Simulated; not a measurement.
## Si3IrRu under compression: one row to predict

The structure comes from a proposed guess, relaxed at this level; another structure or a mixture of phases may lie lower.

Level of theory: DFT PBE, scalar-relativistic, plane waves, PAW. Settings of the last relaxation (5-atom cell): 420 eV, 12×12×6 k points, Gaussian smearing of 0.10 eV, no spin polarisation.

```cif
data_structure
_symmetry_space_group_name_H-M 'P 1'
_symmetry_Int_Tables_number 1
_cell_length_a 3.9791
_cell_length_b 3.9791
_cell_length_c 5.2937
_cell_angle_alpha 90.000
_cell_angle_beta 90.000
_cell_angle_gamma 120.000
_cell_volume 72.59
loop_
_atom_site_label
_atom_site_type_symbol
_atom_site_fract_x
_atom_site_fract_y
_atom_site_fract_z
_atom_site_occupancy
Si1 Si 0.00000 0.00000 0.97147 1
Si2 Si 0.66667 0.33333 0.37081 1
Si3 Si 0.33333 0.66667 0.63748 1
Ru1 Ru 0.66667 0.33333 0.83619 1
Ir1 Ir 0.33333 0.66667 0.18406 1
```

The cell was set to several volumes, with shape and atoms relaxed at each where symmetry leaves them free. Pressure is positive in compression, and energies count from the lowest row. No row has a gap on its mesh.

| row | V (Å³/atom) | P (GPa) | ΔE (meV/atom) |
| --- | --- | --- | --- |
| 1 | 12.775 | 34.11 | 164.5 |
| 2 | 13.211 | 23.31 | 87.0 |
| 3 | 13.646 | ? | ? |
| 4 | 14.082 | 6.49 | 8.5 |
| 5 | 14.517 | 0.00 | 0.0 |
| 6 | 14.953 | -5.46 | 7.7 |
| 7 | 15.388 | -10.01 | 28.9 |
| 8 | 15.969 | -14.81 | 74.3 |

Question: Find B = −V·ΔP/ΔV from rows 4 and 6 and from rows 1 and 2, and from the two its slope B′ and its value B0 at zero pressure.

Answer: Rows 4 and 6 give −(14.082 + 14.953)/2 × (-5.46 − (6.49))/(14.953 − 14.082) = 199.2 GPa at a mean pressure of 0.52 GPa. Rows 1 and 2 give −(12.775 + 13.211)/2 × (23.31 − (34.11))/(13.211 − 12.775) = 321.8 GPa at a mean pressure of 28.71 GPa. So B′ = (321.8 − 199.2)/(28.71 − (0.52)) = 4.35 and B0 = 199.2 − 4.35 × (0.52) = 196.9 GPa. A third-order Birch–Murnaghan fit to all the energies gives B0 = 197.1 GPa and B′ = 4.8.

Question: Estimate the pressure and energy of row 3.

Answer: From row 5, V0 = 14.517 × (1 + (0.00)/196.9) = 14.517 Å³/atom. Murnaghan's form P = (B0/B′)·[(V0/V)^B′ − 1] gives (196.9/4.35) × [(14.517/13.646)^4.35 − 1] = 13.98 GPa; the computed pressure is 14.19 GPa, so the estimate is off by -0.21 GPa. The work of compression from row 4, with the mean of the two pressures, gives ΔE = 8.5 + (13.98 + 6.49)/2 × (14.082 − 13.646)/160.2 × 1000 = 36.4 meV/atom (1 eV/Å³ = 160.2 GPa); the computed value is 36.3 meV/atom.

These runs have no spin–orbit coupling, which can matter for Ir. All volumes keep the k mesh of the relaxed cell. A later test with randomly moved atoms came back to the same energy, though modes that don't fit the test's cell weren't probed.

Wall time of the runs with 5 atoms in the input, where recorded: PBE cell relaxation (2 runs), 16 to 77 s each; PBE fixed-volume relaxation (7 runs), 57 s to 1.9 min each. They ran on one thread of AMD EPYC 7R43 (Zen 3). Launch command: `dft run input.yaml --threads 1 --pin off --max-ram 2560MiB --backend cpu --events-out ev --progress --plain --runs-dir out`. Each time covers all that its run computed. The hosts were shared with other jobs. The program was a development build.
